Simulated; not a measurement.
Computed with DFT PBE, scalar-relativistic, plane waves, PAW. All cells share a 420 eV cutoff and Γ-centred k meshes spaced at most about 0.3 Å⁻¹ (about 0.25 or finer for metals, 2π included). Spin is collinear.

Temperature and zero-point effects are left out.

Two forms of SrAlO4 were relaxed alike.

A. (parallel moments up to 0.4 μB)

```yaml
crystal:
  lattice:
    - [4.63920, 0.00000, 0.00000]
    - [0.00000, 6.16698, 0.00000]
    - [-0.21411, 0.00000, 6.00640]
  atoms:
    - { symbol: Sr, position: [0.50000, 0.27192, 0.75000] }
    - { symbol: Sr, position: [0.50000, 0.72808, 0.25000] }
    - { symbol: Al, position: [0.00000, 0.23717, 0.25000] }
    - { symbol: Al, position: [0.00000, 0.76283, 0.75000] }
    - { symbol: O, position: [0.86354, 0.05858, 0.46366] }
    - { symbol: O, position: [0.13646, 0.05858, 0.03634] }
    - { symbol: O, position: [0.13646, 0.94142, 0.53634] }
    - { symbol: O, position: [0.86354, 0.94142, 0.96366] }
    - { symbol: O, position: [0.71035, 0.38316, 0.13353] }
    - { symbol: O, position: [0.28965, 0.38316, 0.36647] }
    - { symbol: O, position: [0.28965, 0.61684, 0.86647] }
    - { symbol: O, position: [0.71035, 0.61684, 0.63353] }
```

B. (parallel moments up to 0.2 μB)

```yaml
crystal:
  lattice:
    - [4.63247, 0.00000, 0.00000]
    - [0.00000, 3.15140, 0.00000]
    - [-0.26859, 0.00000, 4.93002]
  atoms:
    - { symbol: Sr, position: [0.00000, 0.00000, 0.00000] }
    - { symbol: Al, position: [0.50000, 0.50000, 0.50000] }
    - { symbol: O, position: [0.09456, 0.50000, 0.39151] }
    - { symbol: O, position: [0.90544, 0.50000, 0.60849] }
    - { symbol: O, position: [0.46675, 0.00000, 0.73476] }
    - { symbol: O, position: [0.53325, 0.00000, 0.26524] }
```

Question: Which is lower in energy, and by how much?

Answer: A is lower, by 67 meV/atom. A has space group P2/c (No. 13), 14.3 Å³/atom and a gap of 0.52 eV on its mesh; B has space group P2/m (No. 10), 12.0 Å³/atom and no gap. Counting O atoms around Al and Sr (those within 1.25 times the shortest such distance or 1.15 times the sum of covalent radii, 1.27 where that leaves under three), A has Sr 8, Al 4 and B has Sr 8, Al 6. A and B both hold O–O pairs. The lower one is the more open, so pressure narrows the difference. In A, around Sr lie 4 O at 2.45–2.56 Å and 4 O at 2.78–2.91 Å; around Al lie 4 O at 1.74–1.82 Å; around O on its first site lie 1 O at 1.51 Å, 1 Al at 1.82 Å, 1 Al at 2.57 Å, 2 Sr at 2.78–2.91 Å, 3 O at 2.89–2.90 Å and 1 O at 3.00 Å; 1 more site not described. In B, Sr is surrounded by 8 O at 2.51–2.73 Å; around Al lie 6 O at 1.92–1.97 Å; O on its first site is surrounded by 1 O at 1.42 Å, 1 Al at 1.92 Å and 2 Sr at 2.51 Å; 1 more site not described. Both come from invented guesses.

Kohn–Sham gaps at this level usually fall short of measured ones. The magnetic state reached may not be the lowest. Cells relaxed within their symmetry can be saddle points. Some candidate types were left out of the draw beforehand, so a known form may be missing.
